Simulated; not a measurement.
The cell is an ordered 4-atom cell of In2BiP on the zincblende lattice (R3m); cell and atoms were relaxed with r2SCAN. The symmetry is R3m (No. 160, trigonal); conventional cell a = 4.462 Å, c = 22.098 Å, 31.75 Å³ an atom. Around P lie 4 In at 2.56–2.67 Å; around Bi lie 4 In at 2.84–2.92 Å; around In lie 3 P at 2.67 Å and 1 Bi at 2.92 Å; around In lie 1 P at 2.56 Å and 3 Bi at 2.84 Å.

```cif
data_structure
_symmetry_space_group_name_H-M 'R3m:H'
_symmetry_Int_Tables_number 160
_cell_length_a 4.4619
_cell_length_b 4.4619
_cell_length_c 22.0981
_cell_angle_alpha 90.000
_cell_angle_beta 90.000
_cell_angle_gamma 120.000
_cell_volume 380.99
loop_
_atom_site_label
_atom_site_type_symbol
_atom_site_symmetry_multiplicity
_atom_site_Wyckoff_symbol
_atom_site_fract_x
_atom_site_fract_y
_atom_site_fract_z
_atom_site_occupancy
P1 P 3 a 0.66667 0.33333 0.33229 1
Bi1 Bi 3 a 0.33333 0.66667 0.16867 1
In1 In 3 a 0.33333 0.66667 0.30084 1
In2 In 3 a 0.00000 0.00000 0.11486 1
```

The questions ask for values computed with an electronic-structure code on this geometry. The calculation is non-magnetic, and the structure need not be a phase that has been made.

**Question.** Is there a gap with PBE, and of what kind?

**Answer.** With PBE the bands overlap by 0.24 eV (counted from 1, band 23 peaks at Γ and band 24 bottoms out at T–H₂ (0.10 of the way from T)): no gap.

**Question.** How does the gap change from PBE to PBE+SOC (6×6×6)?

**Answer.** PBE+SOC gives an indirect gap of 0.04 eV, from T–H₂ (0.10 of the way from T) to F; the least direct gap is 0.28 eV at T–H₂ (0.10 of the way from T). (This is within a few times the smearing of 0.02 eV, so the filling near the edges can be smeared.)

**Question.** What does r2SCAN give for the gap (6×6×6 mesh)?

**Answer.** With r2SCAN the bands overlap by 0.24 eV (counted from 1, band 23 peaks at Γ and band 24 bottoms out at T): no gap.

Only the levels marked +SOC include spin-orbit coupling.

Overlapping bands make a metal at that level, for which these meshes are coarse; small forces, stresses and energy differences are uncertain. A small overlap in a semilocal functional can be an artefact that a hybrid or GW lifts.

Timing: 5 timed runs behind this (inputs of 4 atoms) took 10 to 61 s of wall time each (median 38 s), on 2 threads (processor not recorded). Among them: PBE band structure, 10 s; r2SCAN single point, 15 s; PBE relaxation, 39 s; r2SCAN relaxation, 61 s. Launch command: `dft run input.yaml --threads 2 --pin off --max-ram 2211MiB --backend cpu --events-out ev --progress --plain --runs-dir out`. The times give a sense of scale, and aren't a controlled comparison. The program was a development build.
